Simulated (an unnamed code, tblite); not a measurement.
## A script for HgF2 (GFN1-xTB)

These are simulated results from tblite 0.8.0, not measurements. The cell was built from a prototype and was relaxed with r2SCAN in plane waves (unnamed code). It may be hypothetical. It is a single sheet, repeated along a and b, with vacuum along c. All runs are without spin polarisation.

In-plane lattice: a = 3.642 Å, b = 3.642 Å, γ = 120.0°; thickness between the outer nuclei 1.95 Å. Around Hg lie 6 F at 2.32 Å; around F lie 3 Hg at 2.32 Å.

tblite solves periodic systems at the zone centre alone, so the script builds a cluster of 3×3×1 conventional cells (27 atoms), which folds in a coarse mesh of k points.

The script, run.py:

```python
import json
from ase import Atoms
from ase.build import make_supercell
from ase.units import Bohr, GPa, Hartree
from tblite.interface import Calculator

atoms = Atoms(['Hg', 'F', 'F'],
              cell=[[3.64158569, 0.0, 0.0], [-1.82079284, 3.15370571, 0.0], [0.0, 0.0, 28.02739281]],
              scaled_positions=[[0.0, 0.0, 0.32111442], [0.333333333, 0.666666667, 0.355930039], [0.666666667, 0.333333333, 0.286298802]],
              pbc=True)
cluster = make_supercell(atoms, [[3, 0, 0], [0, 3, 0], [0, 0, 1]])
calc = Calculator('GFN1-xTB', cluster.numbers, cluster.positions / Bohr, lattice=cluster.cell[:] / Bohr, periodic=cluster.pbc)
calc.set('temperature', 0.02 / Hartree)
calc.set('max-iter', 150)
res = calc.singlepoint()
levels = res.get('orbital-energies') * Hartree
nv = round(res.get('orbital-occupations').sum() / 2)
cells = len(cluster) // len(atoms)
out = {'energy_per_cell': res.get('energy') * Hartree / cells, 'homo': levels[nv - 1], 'lumo': levels[nv],
       'stress': (-res.get('virial') * Hartree / cluster.get_volume() / GPa).tolist(), 'charges': res.get('charges')[:len(atoms)].tolist(), 'electrons': 2 * nv / cells}
json.dump(out, open('results.json', 'w'))
for key, value in out.items():
    print(key, value)
```

Command: `python run.py`.

Output:

```
------------------------------------------------------------
  cycle        total energy    energy error   density error
------------------------------------------------------------
      1     -100.2022801009  -1.0015872E+02   8.4348816E-01
      2     -100.6848583395  -4.8257824E-01   3.8052862E-01
      3     -100.7478112594  -6.2952920E-02   6.4143395E-02
      4     -100.7485811607  -7.6990124E-04   8.9136196E-03
      5     -100.7486211382  -3.9977516E-05   9.1991491E-04
      6     -100.7486214782  -3.4005434E-07   1.2330678E-04
      7     -100.7486214792  -1.0022205E-09   1.2869300E-06
------------------------------------------------------------

energy_per_cell -304.61218116601253
homo -14.686775082375505
lumo -12.324139170329511
stress [[-1.750560441771856, 1.3024844107791513e-06, -1.8944823229103908e-08], [1.3024844107599722e-06, -1.7505589193604114, 7.67362286320145e-09], [-1.8944823233578972e-08, 7.673622852997047e-09, -0.8598803383299441]]
charges [0.855868729577007, -0.42793477524757395, -0.42793477855355255]
electrons 16.0
```

The cycle table is in hartree for the whole cluster, and the lines after it are in eV (the energy for one cell). The printed stress is in GPa and positive in compression, and the pressure is its mean diagonal, here averaged over the vacuum too.

GFN1-xTB gives a gap of 2.36 eV. On the same cell, plane-wave PBE (unnamed code, 12×12×1 k points and the special points) gives a gap of 1.85 eV and r2SCAN a gap of 2.32 eV; on shared hosts these took about 9.6 and 26 core-seconds on the 3-atom cell. Spin-orbit coupling, left out in all these runs, can cut or reorder the gap by tenths of an eV, up to about 1 eV with Pb or Bi. xTB was fitted to molecules, so gaps, charges and pressures of solids can be far off, and the gap also depends on the size of the cluster.

xTB was fitted mostly to molecules, and a small cluster samples few k points, so gaps, pressures and kinks along a curve can be far from a solid's.

Spin-orbit coupling is left out; in compounds of Pb, Bi, Tl or Hg it can lower a gap by up to about 1 eV, split its edges or invert the bands.
